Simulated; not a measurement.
## Charge transition levels of Sn started on a Ga site next to H started in the widest void in wurtzite GaN

Supercell of 97 atoms (a = 9.548 Å, b = 11.025 Å, c = 10.371 Å, α = 90.00°, β = 90.00°, γ = 90.00°), the single k point (¼, ¼, ¼) without its symmetry partners, the program with PAW and plane waves, without spin–orbit coupling. Each charge state was relaxed with PBEsol; other functionals are single points on PBEsol atoms; where several starts ran, each row takes the lowest. The valence top and gap of the host come from its small cell on a dense mesh, with the band extrema sought between the mesh points, lined up by the mean potential. Energies hold the monopole and alignment terms (assumed dielectric constant 9.5) and put the Fermi level at the host's valence top.

PBEsol (host gap 1.87 eV):

```tsv
charge	energy less that of q = +1 (eV)	moment (μB)	nearest atoms to the placed atom or the middle of the vacant sites (Å)
+1	0.000	1.0	N 2.04, N 2.05, N 2.05, N 2.06
0	0.919	0 (no spin)	N 2.05, N 2.05, N 2.06, N 2.07
```

Task: Where do the PBEsol transition levels lie? A level (q/q′) is [E(q′) − E(q)]/(q − q′).

Result: Among the charges computed, from the valence top: (+1/0) at 0.92 eV.

HSE06 (host gap 3.19 eV):

```csv
charge,energy less that of q = +1 (eV),moment (μB),nearest atoms to the placed atom or the middle of the vacant sites (Å)
+1,0.000,1.0,"N 2.04, N 2.05, N 2.05, N 2.06"
0,1.560,0 (no spin),"N 2.05, N 2.05, N 2.06, N 2.07"
```

Task: Where do the HSE06 transition levels lie? A level (q/q′) is [E(q′) − E(q)]/(q − q′).

Result: Among the charges computed, from the valence top: (+1/0) at 1.56 eV.

Task: By HSE06 the formation energies against the elements at the valence top are 2.96 eV (q = +1), 4.51 eV (q = 0). Which of these states is stable with the Fermi level 1.59 eV above the valence top?

Result: E(q) + q·E_F gives 4.55 eV (q = +1), 4.51 eV (q = 0), so q = 0 (charges beyond the list could lie lower).

Each state relaxed from few starts and may have missed a lower structure; the structure can change with the charge, also beyond the atoms listed.

The (+1/0) level lies near mid-gap with both functionals, so the neutral state does not behave like isolated Sn on a Ga site, a shallow donor. The Sn–N distances barely change with charge, which argues against filling a Sn 5s lone pair, since Sn(II) would normally lengthen these bonds markedly. The neutral state is therefore probably Sn(IV) beside a hydride ion, with hydrogen taking up the donor's electron. The level moves away from the valence top in HSE06 but hardly shifts as a fraction of the gap, probably because exact exchange lowers the N 2p valence edge and raises the conduction edge around a localised state.

At the Fermi level considered, 4.55 and 4.51 eV are too close to establish a firm preference for the neutral state. Hydrogen in GaN is known to favour the proton or the hydride over the neutral atom, so a doubly positive state, Sn(IV) with a proton, could displace the +1 state and turn this level into a direct two-electron transition.

Wall-clock times, where recorded: PBEsol single point (5 runs, 2 to 96 atoms), 1.5 to 21 s each on 2 to 8 threads, plus one NVIDIA GB300 GPU for 2 of the runs; PBEsol relaxation (2 runs, 97 atoms), 5.7 to 7.3 s each on one NVIDIA GB200 GPU, with 8 threads; HSE06 single point (7 runs, 2 to 97 atoms), 2.8 s to 13 min each on 2 to 8 threads, plus one NVIDIA GB200 or GB300 GPU for 4 of the runs. They ran on 2 to 8 threads of Arm Neoverse V2 (where recorded), plus one NVIDIA GB200 or GB300 GPU for 8 of the runs. This isn't a like-for-like benchmark. Some machines were shared, so the times are rough. The program was a development build.
